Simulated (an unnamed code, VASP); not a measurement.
**Ni in VASP and in the unnamed code**

INCAR

```
SYSTEM = Ni
PREC = Accurate
ENCUT = 520
EDIFF = 1E-6
ISMEAR = -1
SIGMA = 0.1
LREAL = .False.
LASPH = .True.
NELM = 80
ALGO = Normal
ISIF = 2
LWAVE = .False.
LCHARG = .True.
GGA = RP
LELF = .True.
LVHAR = .True.
NBANDS = 17
```

File KPOINTS:

```
Automatic mesh
0
Gamma
  16 16 9
  0 0 0
```

Contents of POSCAR:

```
Ni
1.0
    2.4379021709      0.0000000000      0.0000000000
   -1.2189510855      2.1112852120      0.0000000000
    0.0000000000      0.0000000000      4.0074300112
Ni
2
Direct
    0.3333333333      0.6666666667      0.2500000000
    0.6666666667      0.3333333333      0.7500000000
```

Input for the unnamed code:

```yaml
crystal:
  lattice:
    - [2.4379021709, 0.0, 0.0]
    - [-1.2189510855, 2.111285212, 0.0]
    - [0.0, 0.0, 4.0074300112]
  atoms:
    - { symbol: Ni, position: [0.3333333333, 0.6666666667, 0.25] }
    - { symbol: Ni, position: [0.6666666667, 0.3333333333, 0.75] }
hamiltonian:
  xc: rpbe
  pseudopotentials:
    kind: paw
    paw:
      Ni: "pseudopotentials/Ni.paw"
basis:
  ecutwfc: 420
  fft_grid_basis: typed
kpoints:
  mp_grid: { grid: [16, 16, 9], shift: [0, 0, 0] }
magnetization:
  spin_polarized: false
scf:
  occupations: { method: fermi_dirac, width: 0.1 }
  lower_state_search: "off"
output:
  stress: true
  write_density: true
  write_potential: true
  elf: true
  volumetric_format: npy
```

Alike in both runs: task single point; functional RPBE; k mesh 16 × 16 × 9; occupations fermi-dirac, width 0.1 eV; no spin polarisation.

|  | VASP | unnamed code |
| --- | --- | --- |
| version | VASP 6.6.1 | unnamed code |
| potentials or method | VASP PAW PBE potentials, release 64 (Ni) | plane waves (420 eV) with PAW, scalar-relativistic |
| plane-wave cutoff (eV) | 520 | 420 |
| valence electrons in the cell | 20 | 36 |

VASP gave:

* pressure (GPa): 18.6

Task: What did the unnamed code give for the same quantities?

Result: Pressure (GPa): 18.4.

The two sets of potentials don't hold the same shells in valence.

Caveats: so large a pressure means that the cell lies far from this level's equilibrium, or that cutoff or potentials fall short (VASP); the potentials were made for another functional, which shifts forces and pressure (VASP); the run has no spin polarisation. Spin polarisation is off, so any magnetic state and its effect on volume and gap are missing.

How long it took:

|  | VASP | unnamed code |
| --- | --- | --- |
| wall time | not given | 1.9 s |
| run on | 1 core | 2 threads |
| processor | AMD EPYC 9R45 (Zen 5) | Arm Neoverse V2 |
| launch command | `mpirun -np 1 vasp_std > vasp.out` | not recorded |

Each run was timed once on a host shared with other jobs, which can slow it. A run may also have computed things that aren't shown. The unnamed code was a development build. These times show the scale of the cost.
